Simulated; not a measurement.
# Piezoelectric tensor of Cd4Te3Se

Level of theory: DFT PBE, scalar-relativistic, plane waves, PAW. Cutoff 420 eV, 6×6×6 k-points (Γ-centred), fixed occupations. No spin polarisation.

Equilibrium structure at this level:
```yaml
crystal:
  lattice:
    - [6.51343, 0.00000, 0.00000]
    - [0.00000, 6.51343, 0.00000]
    - [0.00000, 0.00000, 6.51343]
  atoms:
    - { symbol: Cd, position: [0.25863, 0.74137, 0.25863] }
    - { symbol: Cd, position: [0.25863, 0.25863, 0.74137] }
    - { symbol: Cd, position: [0.74137, 0.74137, 0.74137] }
    - { symbol: Cd, position: [0.74137, 0.25863, 0.25863] }
    - { symbol: Te, position: [0.50000, 0.00000, 0.00000] }
    - { symbol: Te, position: [0.00000, 0.00000, 0.50000] }
    - { symbol: Te, position: [0.00000, 0.50000, 0.00000] }
    - { symbol: Se, position: [0.50000, 0.50000, 0.50000] }
```

The structure comes from a generated guess, relaxed at this level; another structure or a mixture of phases may lie lower. Spin–orbit coupling is left out, which matters for heavy elements.

(1) Give the relaxed-ion proper piezoelectric stress tensor e_iJ (C/m², Voigt columns xx yy zz yz xz xy).

(2) With the elastic constants (GPa, Voigt order)
C11 = 48.3, C12 = 31.6, C13 = 31.6, C22 = 48.3, C23 = 31.6, C33 = 48.3, C44 = 19.0, C55 = 19.0, C66 = 19.0 GPa; the others vanish.
find the strain coefficients d = e·C⁻¹ (pC/N).

## Answers

(1)
```
x   0.000 0.000 0.000 0.032 0.000 0.000
y   0.000 0.000 0.000 0.000 0.032 0.000
z   0.000 0.000 0.000 0.000 0.000 0.032
```
Signs follow the orientation of the cell as given.

(2)
```
x   0.00 0.00 0.00 1.69 0.00 0.00
y   0.00 0.00 0.00 0.00 1.69 0.00
z   0.00 0.00 0.00 0.00 0.00 1.69
```

Timing: a run of the PBE elastic-constant calculation behind this (8 atoms in its input) took 6.2 min of wall time on 4 threads of Intel Xeon 6975P-C (Granite Rapids), with a peak memory of 2.3 GiB. Launch command: `dft run input.yaml --threads 4 --pin off --max-ram 8192MiB --backend cpu --events-out ev --progress --plain --runs-dir out`. The host was shared, and the program was a development build.
